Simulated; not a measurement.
# FeNiGe: the cost of one run

Program: an electronic-structure code. Level of theory: DFT PBE, scalar-relativistic, plane waves, PAW. These are calculated values, not measurements.

## Step 1: Starting point

Symmetry: Cmmm, No. 65, orthorhombic system. Conventional cell: a = 4.132 Å, b = 4.952 Å, c = 3.810 Å, α = 90.00°, β = 90.00°, γ = 90.00°. Around Fe (site symmetry mmm) lie 2 Ni at 2.07 Å. Ni (site symmetry mmm) is surrounded by 2 Ge at 1.90 Å and 2 Fe at 2.07 Å. Ge (site symmetry mmm) has 2 Ni at 1.90 Å as nearest neighbours.

Coordinates:

```
CELL_PARAMETERS angstrom
2.06582 -2.47607 0.00000
2.06582 2.47607 0.00000
0.00000 0.00000 3.80981
ATOMIC_POSITIONS crystal
Fe 0.50000 0.50000 0.00000
Ni 0.00000 0.00000 0.00000
Ge 0.00000 0.00000 0.50000
```

Recipe of the guess: random cell by space group and Wyckoff sites (Cmmm, No. 65). Its size is a rough estimate.

## Step 2: Probe: one point on a coarse mesh

Input file input.yaml:

```yaml
crystal:
  lattice:
    - [2.06581645, -2.47607161, 0.0]
    - [2.06581645, 2.47607161, 0.0]
    - [0.0, 0.0, 3.80981141]
  atoms:
    - { symbol: Fe, position: [0.5, 0.5, 0.0], spin: 4.0 }
    - { symbol: Ni, position: [0.0, 0.0, 0.0], spin: 2.0 }
    - { symbol: Ge, position: [0.0, 0.0, 0.5] }
basis:
  ecutwfc: 420
kpoints:
  mp_grid: { grid: [6, 6, 4] }
hamiltonian:
  xc: pbe
scf:
  occupations: { method: gaussian, width: 0.1 }
  lower_state_search: "off"
output:
  forces: true
  stress: true
  eigenvalues: true
  populations: true
magnetization:
  spin_polarized: true
```

On the command line:

```bash
$ dft run input.yaml --threads 1 --pin off --max-ram 2560MiB --backend cpu --events-out ev --progress --plain --runs-dir out
```

What time and memory should one allow on 1 thread of Arm Neoverse V1, shared host?

About 10 s, with a peak of 0.37 GiB.
